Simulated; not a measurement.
CaFCl as a Janus 2H monolayer was relaxed with 5 functionals in a PAW code, cell and atoms free, the symmetry of the start kept (meshes: PBE 12×12×1, r2SCAN 12×12×1, PBEsol 12×12×1, LDA 12×12×1, HSE06 6×6×1). Simulation only: spin-unpolarised, and no claim that this is the phase found in nature.

The PBEsol result:
```xyz
3
Lattice="3.6003 0.0000 0.0000 -1.8002 3.1180 0.0000 0.0000 0.0000 29.9662" Properties=species:S:1:pos:R:3 pbc="T T F"
Ca    0.0000    2.0787    9.2216
F     1.8002    1.0393   10.2839
Cl    1.8002    1.0393    7.4944
```
Periodic in the plane only; c spans the vacuum.

The sheet's in-plane cell has a = 3.600 Å, b = 3.600 Å (γ = 120.0°), and its outermost atoms lie 2.79 Å apart along the normal. Around Ca lie 3 F at 2.33 Å and 3 Cl at 2.70 Å; around F lie 3 Ca at 2.33 Å and 1 Cl at 2.79 Å; around Cl lie 3 Ca at 2.70 Å and 1 F at 2.79 Å.

Task: What lattice does LDA give?

Result: a = 3.536 Å; the area differs by -3.5 % from PBEsol's. Ca is surrounded by 3 F at 2.29 Å and 3 Cl at 2.67 Å; F is surrounded by 3 Ca at 2.29 Å and 1 Cl at 2.76 Å; Cl is surrounded by 3 Ca at 2.67 Å and 1 F at 2.76 Å.

Task: What lattice does PBE give?

Result: a = 3.664 Å; the area differs by +3.6 % from PBEsol's. Ca has 3 F at 2.37 Å and 3 Cl at 2.74 Å; F has 3 Ca at 2.37 Å and 1 Cl at 2.82 Å; Cl has 3 Ca at 2.74 Å and 1 F at 2.82 Å.

Task: Held at the r2SCAN cell, what mean stress do LDA and PBE find, and does its sign point to their own minimum?

Result: Yes. LDA -1.99 N/m, and its relaxed area is -5.2 % from r2SCAN's; PBE +0.65 N/m, and its relaxed area is +1.8 % from r2SCAN's. Compression counts positive, so a positive stress asks for a larger cell.

Wall times with 3 atoms in the input: LDA single point, 2.3 s; PBE band structure, 3.3 s; LDA relaxation, 9.3 s; PBEsol relaxation, 11 s; r2SCAN relaxation, 16 s; PBE relaxation, 20 s; HSE06 relaxation, 3 min. They ran on 4 threads of AMD EPYC 9R45 (Zen 5). Launch command: `dft run input.yaml --threads 4 --pin off --max-ram 5529MiB --backend cpu --events-out ev --progress --plain --runs-dir out`. Each time covers all that its run computed. The hosts were shared with other jobs. The program was a development build.
